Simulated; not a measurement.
## Quadrupolar parameters in CdS

The cell is a structure deposited in the COD, its atoms then relaxed with PBE in this cell.

```
CELL_PARAMETERS angstrom
4.15000 0.00000 0.00000
-2.07500 3.59401 0.00000
0.00000 0.00000 6.73700
ATOMIC_POSITIONS crystal
Cd 0.33333 0.66667 0.99897
Cd 0.66667 0.33333 0.49897
S 0.33333 0.66667 0.37603
S 0.66667 0.33333 0.87603
```

Sites (sets of like atoms) are named by element and the number of their first atom in this list.

The numbers come from a DFT calculation (r2SCAN, plane waves and PAW, scalar-relativistic, 500 eV cutoff, Γ-centred 12×12×7 k-points, Fermi–Dirac smearing 0.02 eV).

C_Q = eQV_zz/h, which is 24.18 MHz for Q = 1 b and V_zz = 10²¹ V/m²; η = (V_xx − V_yy)/V_zz.

³³S: I = 3/2, Q = -69.40 mb. Nuclear quadrupole moments: year-2017 set (Pyykkö).

| site | atoms (order as listed) | first shell | V_xx, V_yy, V_zz (10²¹ V/m²) | η | C_Q (MHz) |
| --- | --- | --- | --- | --- | --- |
| Cd | 1, 2 | 4 S at 2.54 Å | -0.17, -0.17, 0.34 | 0.00 | – |
| S | 3, 4 | 4 Cd at 2.54 Å | 0.025, 0.025, -0.050 | 0.00 | 0.085 |

An axis of threefold or higher order runs through Cd and S, so V_zz lies along it and η is zero.

Cd has no stable isotope with a ground-state quadrupole moment in the table, so no C_Q is given.

Without spin–orbit coupling (the program notes it for Cd) the gradients can shift by some per cent, and by up to a factor of two, as the program warns.

Cost: the run behind this (4 atoms in its input) took 31 s of wall time on one thread of AMD EPYC 9R14 (Zen 4), with a peak memory of 0.69 GiB. Launch command: `dft run input.yaml --threads 1 --pin off --max-ram 3072MiB --backend cpu --events-out ev --progress --plain --runs-dir out`. The host was shared, so the time is rough. The program was a development build.
